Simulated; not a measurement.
Input

```yaml
crystal:
  lattice:
    - [3.3779244605, 0.0, 0.0]
    - [-1.6889622302, 2.9253683948, 0.0]
    - [0.0, 0.0, 10.8272270803]
  atoms:
    - { symbol: Lu, position: [0.0, 0.0, 1.0] }
    - { symbol: Lu, position: [0.0, 0.0, 0.5] }
    - { symbol: Lu, position: [0.3333333333, 0.6666666667, 0.25] }
    - { symbol: Lu, position: [0.6666666667, 0.3333333333, 0.75] }
hamiltonian:
  xc: pbe
  pseudopotentials:
    kind: paw
    paw:
      Lu: "pseudopotentials/Lu.paw"
basis:
  ecutwfc: 420
  fft_grid_basis: typed
kpoints:
  mp_grid: { grid: [14, 14, 4], shift: [0, 0, 0] }
magnetization:
  spin_polarized: false
scf:
  occupations: { method: fermi_dirac, width: 0.1 }
output:
  stress: true
```

and its output:

```
Engine: dft, x86_64-unknown-linux-gnu
Pseudopotentials: kind: paw
Pseudopotential: Lu, paw, valence charge 25, recommended cutoff 420 eV (normal) 
Functional definition: PBE
  parameter kappa = 0.804
  parameter beta = 0.06672455060314922
  exchange = pbe_x(kappa = kappa, mu = beta*pi^2/3)
  correlation = pbe_c(beta = beta)
Crystal: 4 atoms, lattice volume = 106.991 Å³
Basis set: ecut = 420 eV, 2125 PW (Γ)
Bands: 60, of which v1, the nominal top of the filled ones, is band 50 counted from 1 (49 counted from 0)
Symmetry: 24 space group operations
Space group: P63/mmc (ITA 194), of the structure as read, at distance tolerance 4.7e-5 Å
k-points: 72 of 784
Non-local potential: Lu, projectors of the file, l = 0: 3, l = 1: 2, l = 2: 2, l = 3: 3
PAW form: soft (Blöchl's): semilocal exchange-correlation on the pseudo side does not see the compensation charge
PAW one-centre angular grid: Lu, 590 points (default); XC on 64 Gauss nodes
Initial density: superposition of atomic densities (neutral atoms: chi_scale 0, normalization atom), corrected by the library's trained network
Initial wavefunctions: pseudopotential atomic-orbital guess
Functional: x = pbe(κ = 0.804, μ = 0.2195149727645171), c = pbe(β = 0.06672455060314922)
SCF iter   1: F=—  HF=-58929.629153 eV  |F-HF|=—  |Δ(HF+E_count)|=         —  Δρ=2.23e-3  dr2=4.58e-3  ethr=1.77e-3  ⟨swp⟩=6.8  Hψ=16858  notcnv=0
SCF iter   2: F=—  HF=-58929.614833 eV  |F-HF|=—  |Δ(HF+E_count)|=   1.43e-2  Δρ=1.79e-3  dr2=3.02e-3  ethr=4.58e-6  ⟨swp⟩=3.5  Hψ=11917  notcnv=0
SCF iter   3: F=—  HF=-58929.612904 eV  |F-HF|=—  |Δ(HF+E_count)|=   1.93e-3  Δρ=8.78e-4  dr2=8.92e-4  ethr=3.02e-6  ⟨swp⟩=3.8  Hψ=10981  notcnv=0
SCF iter   4: F=—  HF=-58929.612717 eV  |F-HF|=—  |Δ(HF+E_count)|=   1.87e-4  Δρ=4.74e-4  dr2=2.77e-4  ethr=8.92e-7  ⟨swp⟩=2.1  Hψ=6252  notcnv=0
SCF iter   5: F=—  HF=-58929.612677 eV  |F-HF|=—  |Δ(HF+E_count)|=   3.98e-5  Δρ=1.09e-4  dr2=1.43e-5  ethr=2.77e-7  ⟨swp⟩=2.0  Hψ=7511  notcnv=0
SCF iter   6: F=—  HF=-58929.612679 eV  |F-HF|=—  |Δ(HF+E_count)|=   1.38e-6  Δρ=7.02e-5  dr2=4.29e-6  ethr=1.43e-8  ⟨swp⟩=3.0  Hψ=10458  notcnv=0
SCF iter   7: F=—  HF=-58929.612671 eV  |F-HF|=—  |Δ(HF+E_count)|=   7.69e-6  Δρ=2.36e-5  dr2=3.13e-7  ethr=4.29e-9  ⟨swp⟩=3.0  Hψ=10834  notcnv=0
SCF iter   8: F=—  HF=-58929.612671 eV  |F-HF|=—  |Δ(HF+E_count)|=   6.25e-7  Δρ=7.83e-6  dr2=4.53e-8  ethr=1.00e-10  ⟨swp⟩=7.8  Hψ=26823  notcnv=0
SCF iter   9: F=-58929.612670 eV  HF=-58929.612670 eV  |F-HF|=8.64e-9  |Δ(HF+E_count)|=   4.75e-8  Δρ=1.09e-6  dr2=1.06e-9  ethr=4.53e-11  ⟨swp⟩=6.1  Hψ=21843  notcnv=0
SCF 1 converged in 9 iterations: F = -58929.612670 eV  dr2 = 1.06e-9
SCF converged after 9 iterations
Free energy (F): -58929.612670 eV
Harris-Foulkes:  -58929.612670 eV  (|F-HF|=8.64e-9)
Internal energy: -58929.432298 eV  (E = F + TS)
E sigma→0 (E₀):  -58929.522484 eV
Entropy (-TS):   -0.180372 eV (-45.093 meV/atom)
Fermi energy:    15.120388 eV
--- Per-component energies (eV) ---
  E_band       = 137.780239
  E_kinetic    = 1681.009626
  E_local      = -26102.873948  (includes V_loc(G=0)·N_el)
  E_nonlocal   = 2305.845746
  E_hartree    = 10941.583882
  E_xc         = -874.490698
  E_vxc        = -1035.531560  (∫ρ·V_xc dr)
  E_paw        = -29498.190933  (= ΣΔE_a)
  E_vpaw       = 1406.167058  (= ΣTr[D̂ρ^β])
  E_aug_tail   = 0.000131  (compensation charges beyond the density's cutoff)
  E_ewald      = -17382.316104
  E_smearing   = -0.180372  (= −TS)
  E_closure    = 0.000000  (closes the sum)
  Σ components = -58929.612670   (vs F -58929.612670, Δ=0.00e0)
--- Stress (GPa, compression-positive) ---
        4.018853       0.000000       0.000000
        0.000000       4.018853      -0.000000
        0.000000      -0.000000       4.267159
  P = ⅓ Tr σ = 4.1016 GPa (41.016 kbar)
```

Timing: the PBE equation of state behind this (4 atoms in its input) took 46 s (wall time) on one thread (processor not recorded). The program was a development build.
